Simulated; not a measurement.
**BN: a single-point run**

Wanted: a converged single-point run for BN, and a check of what comes out. The structure is shown as the input types it. The cell is built on a prototype (CsCl type) and needn't be the phase found in nature.

Method: density functional or hybrid calculation with the settings of its input, plane waves (as first typed).

2 further runs of the same task are left out: 1 for a known fault of the program, 1 that didn't finish.

## Step 1: The starting structure

The structure is cubic, space group Pm-3m (No. 221). Conventional cell: a = 2.315 Å, b = 2.315 Å, c = 2.315 Å, α = 90.00°, β = 90.00°, γ = 90.00°. Around B (site symmetry m-3m) lie 8 N at 2.00 Å. Around N (site symmetry m-3m) lie 8 B at 2.00 Å.

As a file:

```xyz
2
Lattice="2.3148 0.0000 0.0000 0.0000 2.3148 0.0000 0.0000 0.0000 2.3148" Properties=species:S:1:pos:R:3 pbc="T T T"
B     0.0000    0.0000    0.0000
N     1.1574    1.1574    1.1574
```

## Step 2: The run

Contents of input.yaml:

```yaml
crystal:
  lattice:
    - [2.3148041895, 0.0, 0.0]
    - [0.0, 2.3148041895, 0.0]
    - [0.0, 0.0, 2.3148041895]
  atoms:
    - { symbol: B, position: [0.0, 0.0, 0.0] }
    - { symbol: "N", position: [0.5, 0.5, 0.5] }
kpoints:
  mp_grid: { grid: [1, 1, 1] }
hamiltonian:
  xc: r2scan
scf:
  occupations: { method: fermi_dirac, width: 0.02 }
  n_extra_bands: 4
output:
  forces: true
  stress: true
  eigenvalues: true
```

Command:

```
$ dft run input.yaml --threads 4 --pin off --max-ram 3686MiB --backend cpu --events-out ev --progress --plain --runs-dir out
```

Q: Will this input give a usable result? If not, why, and what should change?

The program finished normally. That alone doesn't make the input a sound one.

The suspect setting: kpoints.mp_grid.grid is [1, 1, 1]. The zone is sampled at a single point, which suits only large cells or molecules.

Run again and compare: set kpoints.mp_grid.grid to [8, 8, 8].

Of two timed runs behind this (inputs of 2 atoms), the shorter took 0.61 s of wall time and the longer 0.79 s, on 4 threads of Arm Neoverse N1. Among them: r2SCAN single point, 0.79 s. The hosts were shared, and the program was a development build.
